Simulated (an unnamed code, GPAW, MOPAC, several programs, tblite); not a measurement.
# Many methods on one cell: AsBi (puckered monolayer)

A free-standing puckered monolayer of AsBi, relaxed with r2SCAN in the unnamed code, was computed with several methods. The sheet's in-plane cell has a = 4.733 Å, b = 4.141 Å (γ = 90.0°), and its outermost atoms lie 2.95 Å apart along the normal. Around As lie 1 As at 2.43 Å and 2 Bi at 2.79 Å; around Bi lie 2 As at 2.79 Å and 1 Bi at 3.03 Å. The cell comes from a prototype generator: it can be a known phase or a hypothetical one. Spin polarisation is off.

```yaml
crystal:
  lattice:
    - [4.73253, 0.00000, 0.00000]
    - [0.00000, 4.14061, 0.00000]
    - [0.00000, 0.00000, 28.78803]
  atoms:
    - { symbol: As, position: [0.03269, 0.00000, 0.37177] }
    - { symbol: Bi, position: [0.42425, 0.50000, 0.38118] }
    - { symbol: Bi, position: [0.57575, 0.50000, 0.27882] }
    - { symbol: As, position: [0.96731, 0.00000, 0.28822] }
```
Periodic in the plane only; c spans the vacuum.

Gaps and times are for a single point on this cell. Times are rough, from shared hosts (Arm Neoverse V1), and each method has its own mesh and cell size. PM7 (MOPAC): levels, charges or heat of formation failed a check of plausibility, so no values are given. PM6 (MOPAC), PM7 (MOPAC), GFN1-xTB (tblite), GFN2-xTB (tblite) treat a cluster of cells at its zone centre, which samples few k points: where these miss a band edge, the gap comes out too large for that reason alone. Gaps from k meshes are read at a limited set of points (mesh, symmetry points, PBE's band edges), so each method's own least gap may be somewhat smaller. xTB and the PM methods were fitted mostly to molecules, and can miss a solid's gap by electronvolts. Minimal bases can be far off for gaps. GLLB-SC's gap includes the derivative discontinuity. d marks a direct gap, i an indirect one (no mark: not told apart), a dash a value that wasn't computed or didn't pass its checks.

```csv
method,kind,gap (eV),atoms computed,processor time
PM6 (MOPAC),semi-empirical,2.81,16,
GFN1-xTB (tblite),tight binding,1.20,16,
GFN2-xTB (tblite),tight binding,1.27,16,
light PBE (260 eV and a coarse mesh),light plane-wave,0.05 d,4,4.8 s
PBE/single zeta (GPAW),small basis,0.08 d,4,
PM7 (MOPAC),semi-empirical,–,16,
PBE,semilocal,0,4,29 s
r2SCAN,semilocal,0.16 d,4,78 s
GLLB-SC (GPAW),model potential,0.06,4,
```

Against r2SCAN (0.16 eV) and with closed or daggered gaps left aside, the nearest gap at the points sampled is that of PBE/single zeta (GPAW) (-0.08 eV) and the farthest that of PM6 (MOPAC) (+2.65 eV). r2SCAN is only a yardstick of convenience: semilocal gaps usually lie below measured ones, which GLLB-SC and hybrids aim to mend.

With PBE the bands overlap or touch, or nearly. Semilocal functionals can close a real gap, so this doesn't show a metal; small gaps of other methods may in turn close between the points read or with spin-orbit coupling, and the solid may be a semimetal.

Spin-orbit coupling is left out; in compounds of Pb, Bi, Tl or Hg it can lower a gap by up to about 1 eV, split its edges or invert the bands.
